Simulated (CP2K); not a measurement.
Wanted: the native input for a CP2K 2026.2 run.

| Quantity | Value |
| --- | --- |
| Task | single point |
| Functional | PBE |
| Potentials or basis | GTH_POTENTIALS Cr GTH-PBE-q14; POTENTIAL_UZH N GTH-PBE-q5; TZVP-MOLOPT-SR-GTH, TZVP-MOLOPT-PBE-GTH basis |
| Density cutoff | 6803 eV |
| k mesh | 11 × 11 × 11 |
| Occupations | fermi-dirac, width 0.05 eV |
| Spin | collinear spin, ferromagnetic start |
| Starting moments | [3.0, 0.0] μB |
| SCF solver | diagonalisation with k points |
| Quickstep method | GPW |
| EPS_DEFAULT | 1.0E-10 |
| EPS_SCF | 1.0E-6 |
| MAX_SCF | 150 |
| SCF_GUESS | ATOMIC |
| k points reduced by the point group | yes |
| Mesh centred on Gamma | yes |
| CHOLESKY | OFF |
| EPS_EIGVAL | 1.0E-7 |
| MIXING METHOD | PULAY_MIXING |
| MIXING ALPHA | 0.4 |
| NBUFFER | 6 |
| NGRIDS | 4 |
| Basis sets | Cr TZVP-MOLOPT-SR-GTH-q14, N TZVP-MOLOPT-PBE-GTH-q5 |
| Potentials | Cr GTH-PBE-q14 of GTH_POTENTIALS, N GTH-PBE-q5 of POTENTIAL_UZH |
| MULTIPLICITY of the start | 4 |
| ADDED_MOS | [13, 16] |
| REL_CUTOFF (Ry) | 60 Ry |
| MIXING BETA (1/bohr) | 1.5 1/bohr |
| CUTOFF of the grids | 500 Ry |

Crystal: CrN.

```
Cr N
1.0
     2.50869    0.00000    0.00000
     0.00000    2.50869    0.00000
     0.00000    0.00000    2.50869
Cr N
1 1
Cartesian
  1.2543 1.2543 1.2543
  0.0000 0.0000 0.0000
```

The cell was built by a generator and needn't be a form met in nature.

The input as run:

crn_scf.inp

```
&GLOBAL
  PROJECT crn_scf
  RUN_TYPE ENERGY_FORCE
  PRINT_LEVEL LOW
&END GLOBAL
&FORCE_EVAL
  METHOD QS
  STRESS_TENSOR ANALYTICAL
  &DFT
    BASIS_SET_FILE_NAME BASIS_MOLOPT_UCL
    BASIS_SET_FILE_NAME BASIS_MOLOPT_UZH
    POTENTIAL_FILE_NAME GTH_POTENTIALS
    UKS T
    MULTIPLICITY 4
    &MGRID
      CUTOFF 500
      REL_CUTOFF 60
      NGRIDS 4
    &END MGRID
    &QS
      METHOD GPW
      EPS_DEFAULT 1.0E-10
    &END QS
    &KPOINTS
      SCHEME MONKHORST-PACK 11 11 11
      GAMMA_CENTERED T
      SYMMETRY T
      SYMMETRY_BACKEND SPGLIB
    &END KPOINTS
    &SCF
      SCF_GUESS ATOMIC
      EPS_SCF 1.0E-6
      MAX_SCF 150
      ADDED_MOS 13 16
      CHOLESKY OFF
      EPS_EIGVAL 1.0E-7
      &DIAGONALIZATION ON
        ALGORITHM STANDARD
      &END DIAGONALIZATION
      &MIXING ON
        METHOD PULAY_MIXING
        ALPHA 0.4
        BETA 1.5
        NBUFFER 6
      &END MIXING
      &SMEAR ON
        METHOD FERMI_DIRAC
        ELECTRONIC_TEMPERATURE 580.23
      &END SMEAR
    &END SCF
    &XC
      &XC_FUNCTIONAL PBE
      &END XC_FUNCTIONAL
    &END XC
    &PRINT
      &KPOINTS ON
      &END KPOINTS
      &MULLIKEN ON
      &END MULLIKEN
      &MO ON
        ENERGIES T
        OCCUPATION_NUMBERS T
        &EACH
          QS_SCF 0
        &END EACH
        ADD_LAST NUMERIC
      &END MO
      &LOWDIN ON
      &END LOWDIN
      &HIRSHFELD ON
        SHAPE_FUNCTION DENSITY
      &END HIRSHFELD
    &END PRINT
  &END DFT
  &SUBSYS
    &CELL
      A 2.5086900000 0.0000000000 0.0000000000
      B 0.0000000000 2.5086900000 0.0000000000
      C 0.0000000000 0.0000000000 2.5086900000
      PERIODIC XYZ
    &END CELL
    &COORD
      SCALED
      Cr  0.5000000000 0.5000000000 0.5000000000
      N   0.0000000000 0.0000000000 0.0000000000
    &END COORD
    &KIND Cr
      BASIS_SET TZVP-MOLOPT-SR-GTH-q14
      POTENTIAL GTH-PBE-q14
      MAGNETIZATION 3.0
    &END KIND
    &KIND N
      BASIS_SET TZVP-MOLOPT-PBE-GTH-q5
      POTENTIAL GTH-PBE-q5
      POTENTIAL_FILE_NAME POTENTIAL_UZH
    &END KIND
    &PRINT
      &ATOMIC_COORDINATES ON
      &END ATOMIC_COORDINATES
      &CELL ON
      &END CELL
    &END PRINT
  &END SUBSYS
  &PRINT
    &FORCES ON
    &END FORCES
    &STRESS_TENSOR ON
    &END STRESS_TENSOR
  &END PRINT
&END FORCE_EVAL
```

Potentials or basis: GTH_POTENTIALS Cr GTH-PBE-q14; POTENTIAL_UZH N GTH-PBE-q5; TZVP-MOLOPT-SR-GTH, TZVP-MOLOPT-PBE-GTH basis.

Launch:

```console
$ OMP_NUM_THREADS=1 cp2k.psmp -i crn_scf.inp -o crn_scf.out
```

Results of the run:

The pressure is 1.6 GPa, the net moment is 0.95 μB per cell and the absolute moment is 1.31 μB per cell. The site moments are Cr +1.22; N -0.27 μB and the mulliken charges are Cr +0.81; N -0.81 e. The hirshfeld charges are Cr +0.30; N -0.30 e.

Caveat: Mulliken charges move with the basis; the basis of atomic orbitals isn't converged, which shifts pressures, moduli and gaps; a cell with one magnetic atom can't hold antiferromagnetic order, which such compounds often take.

Wall time 4.6 min on 1 thread of Arm Neoverse V2, with other jobs on the host, peak memory 0.35 GiB.
